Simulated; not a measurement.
Two free-standing sheets computed with an electronic-structure code: GeF2 (1T monolayer, relaxed with r2SCAN, a = 3.570 Å); NaF (honeycomb monolayer, relaxed with r2SCAN, a = 3.686 Å). These are one-electron levels of isolated sheets against the vacuum level; interface dipoles and quasiparticle corrections are left out. No spin polarisation and no zero-point or thermal terms; whether a cell exists isn't addressed.

```tsv
level	GeF2 valence top (eV)	GeF2 conduction bottom (eV)	NaF valence top (eV)	NaF conduction bottom (eV)
PBE	-6.63	-4.03	-6.88	-1.40
r2SCAN	-6.86	-4.00	-7.27	-0.91
HSE06	-7.42	-3.63	-8.36	-1.06
PBE0	-7.82	-3.27	-8.77	-0.75
```

**Work out the band offsets of the pair with HSE06.** Valence offset: -7.42 − (-8.36) = 0.94 eV, with GeF2 on top. Conduction offset: |-3.63 − (-1.06)| = 2.57 eV, with GeF2 lower.

**Which type of alignment is that, and where do carriers collect?** Type I: both edges of GeF2 lie inside the gap of NaF, so electrons and holes collect in GeF2. All levels in the table give this type.

**What is the lattice mismatch?** (3.686 − 3.570)/3.570 = +3.2 %, so a stack forms a moiré pattern or strains both layers.

**Do the edges of GeF2 straddle the water redox levels at pH 0, −4.44 and −5.67 eV?** The conduction bottom, -3.63 eV, lies 0.81 eV above H⁺/H₂, and the valence top, -7.42 eV, 1.75 eV below O₂/H₂O: yes, before overpotentials and solvation.

Spin-orbit coupling is left out.

The meshes of the hybrids are coarse, so their gaps aren't converged to the digits shown.

For some runs the program warns that the potential is rough where the density is thin, which bears on empty states near the vacuum.

Cost: 12 timed runs behind this (inputs of 2 to 3 atoms) needed 3.9 s to 2.6 min of wall time each (median 24 s), on 2 threads of AMD EPYC 7R13 (Zen 3), plus one NVIDIA H100 GPU for 8 of the runs. Among them: PBE band structure (2 runs), 3.9 to 5.5 s each on 2 threads; PBE relaxation (2 runs), 34 s to 2.6 min each on one NVIDIA H100 GPU, with 2 threads. Each time covers all that its run computed. The hosts were shared with other jobs. The program was a development build.
